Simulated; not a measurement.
A 15-atom cell of La5YO9 built on the B-type structure (relaxed group Cm) at its r2SCAN geometry, run at 2 levels of theory. Values at 0 K without nuclear motion; spin polarisation is off, and the phase may be a hypothetical one.

The r2SCAN input:
```yaml
crystal:
  lattice:
    - [6.9232444178, -1.9551451392, -0.2349039102]
    - [6.9232444178, 1.9551451392, -0.2349039102]
    - [-1.7905434065, 0.0, 8.9085824172]
  atoms:
    - { symbol: "Y", position: [0.3643321924, 0.3643321924, 0.4624211762] }
    - { symbol: La, position: [0.6446547327, 0.6446547327, 0.5277790034] }
    - { symbol: La, position: [0.9751046975, 0.9751046975, 0.1920491271] }
    - { symbol: La, position: [0.3060970018, 0.3060970018, 0.856286564] }
    - { symbol: La, position: [0.695704697, 0.695704697, 0.1434719562] }
    - { symbol: La, position: [0.0219904284, 0.0219904284, 0.8021515654] }
    - { symbol: O, position: [0.8266138682, 0.8266138682, 0.6644566548] }
    - { symbol: O, position: [0.1721107094, 0.1721107094, 0.9959646906] }
    - { symbol: O, position: [0.154797766, 0.154797766, 0.6760159393] }
    - { symbol: O, position: [0.4964721971, 0.4964721971, 0.6513809759] }
    - { symbol: O, position: [0.49260569, 0.49260569, 0.3382191364] }
    - { symbol: O, position: [0.4985287778, 0.4985287778, -0.0011168741] }
    - { symbol: O, position: [0.8265048953, 0.8265048953, 0.0090877547] }
    - { symbol: O, position: [0.8456137965, 0.8456137965, 0.3374587269] }
    - { symbol: O, position: [0.17886856, 0.17886856, 0.3443736032] }
kpoints:
  mp_grid: { grid: [8, 8, 4] }
  band_path:
    path:
      - [0.0, 0.0, 0.0]
      - [-0.2710291442, 0.2710291442, 0.0]
      - [0.2710291442, 0.7289708558, 0.0]
      - [0.5, 0.5, 0.0]
      - [0.5, 0.5, -0.5]
      - [0.2636488361, 0.7363511639, -0.5]
      - [-0.2636488361, 0.2636488361, -0.5]
      - [0.0, 0.0, -0.5]
      - [0.0, 0.5, -0.5]
      - [0.25, -0.255208, -0.5]
      - [0.322917, -0.328125, 0.0]
    npoints: 1
hamiltonian:
  xc: r2scan
scf:
  occupations: { method: fixed }
  n_extra_bands: 7
output:
  forces: true
  stress: true
  eigenvalues: true
```

Main results, then, where recorded, the levels near the gap in eV from the Fermi energy (columns number the bands from 0), one row a point of the path (Γ, C, C₂, Y₂, M₂, D, D₂, A, L₂, (1/4, -0.255, -1/2), (0.323, -0.328, 0)):
```
Crystal: 15 atoms, lattice volume = 239.528 Å³
Symmetry: 2 space group operations
Space group: Cm (ITA 8)
```
```
Basis set: ecut = 500 eV, 6051 PW (Γ)
k-points: 78 of 256 (time reversal used)
SCF 1 converged in 10 iterations: F = -40332.337505 eV  dr2 = 2.24e-9
Free energy (F): -40332.337505 eV
Fermi energy:    9.352324 eV
--- Forces (eV/Å), atoms counted from 1 ---
  atom   1  Y       0.00097      0.00000    -0.00229
  atom   2  La    -0.00151      0.00000    -0.00354
  atom   3  La      0.00065      0.00000      0.00252
  atom   4  La      0.00009      0.00000      0.00175
  atom   5  La    -0.00039      0.00000      0.00181
  atom   6  La      0.00063      0.00000      0.00076
  atom   7  O       0.00008      0.00000      0.00123
  atom   8  O     -0.00002      0.00000    -0.00102
  atom   9  O     -0.00052      0.00000      0.00062
  atom  10  O     -0.00010      0.00000      0.00072
  atom  11  O       0.00097      0.00000      0.00100
  atom  12  O       0.00000      0.00000    -0.00113
  atom  13  O     -0.00075      0.00000    -0.00214
  atom  14  O       0.00008      0.00000    -0.00055
  atom  15  O     -0.00021      0.00000      0.00026
--- Stress (GPa, compression-positive) ---
        0.001179       0.000000       0.000787
        0.000000       0.006998       0.000000
        0.000787       0.000000       0.003645
  P = ⅓ Tr σ = 0.0039 GPa (0.039 kbar)
```
```tsv
band_56	band_57	band_58	band_59	band_60	band_61	band_62
-0.265	-0.191	-0.113	-0.053	4.640	4.740	4.951
-0.290	-0.247	-0.181	-0.088	4.356	4.687	4.807
-0.290	-0.247	-0.181	-0.088	4.356	4.687	4.807
-0.408	-0.328	-0.224	-0.118	4.387	4.975	5.023
-0.394	-0.297	-0.282	-0.264	4.692	4.868	5.129
-0.331	-0.292	-0.234	-0.001	4.489	4.549	5.019
-0.331	-0.292	-0.234	-0.001	4.489	4.549	5.019
-0.276	-0.158	-0.108	-0.045	4.775	4.853	5.058
-0.280	-0.257	-0.142	-0.034	4.375	4.713	4.926
-0.342	-0.298	-0.230	0.000	4.507	4.568	4.980
-0.242	-0.183	-0.156	-0.091	4.271	4.672	4.793
```

With r2SCAN the valence top lies at k = (1/4, -0.255, -1/2) and the conduction bottom at k = (0.323, -0.328, 0), 4.27 eV higher; the smallest vertical gap, at k = (0.323, -0.328, 0), is 4.36 eV.

PBE0. Against the first input these blocks differ (the band path and keys that only write files left aside):
```yaml
kpoints:
  mp_grid: { grid: [4, 4, 2] }
hamiltonian:
  xc: pbe0
```

```
Basis set: ecut = 420 eV, 4681 PW (Γ)
k-points: 14 of 32 (time reversal used)
SCF 1 stopped early in 3 iterations: F = -40234.861189 eV  dr2 = 1.03e-3
Exchange kernel: α = 0.2500, full range, Wigner–Seitz truncation, v(0) = 13000.1266 eV·Å³, q-mesh 4×4×2
SCF 2 stopped early in 8 iterations: F = -40253.618253 eV  dr2 = 1.00e-5
hybrid outer 1: dexx = +1.443e-1 eV, tail = 2.66e-4 eV
SCF 3 converged in 7 iterations: F = -40253.613963 eV  dr2 = 1.35e-9
hybrid outer 2: dexx = +7.371e-6 eV, tail = 1.15e-7 eV, Δε = 4.14e-3 eV, ΔF = 9.42e-3 eV/Å
SCF 4 converged in 2 iterations: F = -40253.613963 eV  dr2 = 9.30e-10
hybrid outer 3: dexx = +2.557e-9 eV, tail = 2.02e-9 eV, Δε = 5.60e-5 eV, ΔF = 1.40e-4 eV/Å
Free energy (F): -40253.613963 eV
Fermi energy:    8.271138 eV
--- Forces (eV/Å), atoms counted from 1 ---
  atom   1  Y       0.11568      0.00000    -0.05110
  atom   2  La    -0.09349      0.00000      0.09491
  atom   3  La    -0.17812      0.00000      0.07040
  atom   4  La    -0.14388      0.00000      0.07401
  atom   5  La      0.15736      0.00000    -0.10393
  atom   6  La      0.14184      0.00000    -0.09825
  atom   7  O     -0.02037      0.00000      0.04952
  atom   8  O     -0.02112      0.00000      0.02495
  atom   9  O       0.02057      0.00000    -0.00732
  atom  10  O     -0.01956      0.00000      0.02002
  atom  11  O       0.04704      0.00000    -0.03315
  atom  12  O     -0.00285      0.00000    -0.00015
  atom  13  O       0.02306      0.00000      0.00155
  atom  14  O     -0.01461      0.00000    -0.02842
  atom  15  O     -0.01156      0.00000    -0.01304
--- Stress (GPa, compression-positive) ---
       -0.877412       0.000000      -0.309738
        0.000000      -1.307980       0.000000
       -0.309738       0.000000      -1.134532
  P = ⅓ Tr σ = -1.1066 GPa (-11.066 kbar)
```
```tsv
band_56	band_57	band_58	band_59	band_60	band_61	band_62
-0.275	-0.191	-0.119	-0.029	6.581	6.657	6.938
-0.320	-0.264	-0.178	-0.099	6.191	6.638	6.780
-0.320	-0.264	-0.178	-0.099	6.191	6.638	6.780
-0.447	-0.345	-0.213	-0.103	6.228	7.075	7.174
-0.421	-0.326	-0.290	-0.273	6.602	6.789	7.280
-0.352	-0.310	-0.248	0.000	6.346	6.449	7.062
-0.352	-0.310	-0.248	0.000	6.346	6.449	7.062
-0.280	-0.149	-0.094	-0.049	6.747	6.840	7.135
-0.299	-0.275	-0.143	-0.039	6.208	6.634	6.913
-0.363	-0.316	-0.245	0.001	6.367	6.470	7.010
-0.248	-0.193	-0.157	-0.096	6.081	6.612	6.756
```

PBE0 gives an indirect gap of 6.08 eV, from k = (1/4, -0.255, -1/2) to k = (0.323, -0.328, 0); the least direct gap is 6.18 eV at k = (0.323, -0.328, 0). The mean pressure at these positions is -1.1 GPa, compression counted positive. (The program warns that its thresholds are loose for a hybrid's stress.)

Small level splittings and stresses of the hybrids carry the error of their coarser meshes.

Totals of different functionals can't be compared.

The runs are scalar-relativistic, without spin-orbit coupling.

The meshes of the hybrids are coarse, so their gaps aren't converged to the digits shown.

Wall-clock times with 15 atoms in the input: r2SCAN single point, 17 s; PBE band structure, 28 s; r2SCAN relaxation, 63 s; PBE relaxation, 2.5 min; PBE0 single point, 2.6 min. They ran on one NVIDIA H100 GPU, with 2 threads of AMD EPYC 7R13 (Zen 3). This isn't a like-for-like benchmark. The hosts were shared, so the times are rough. The program was a development build.
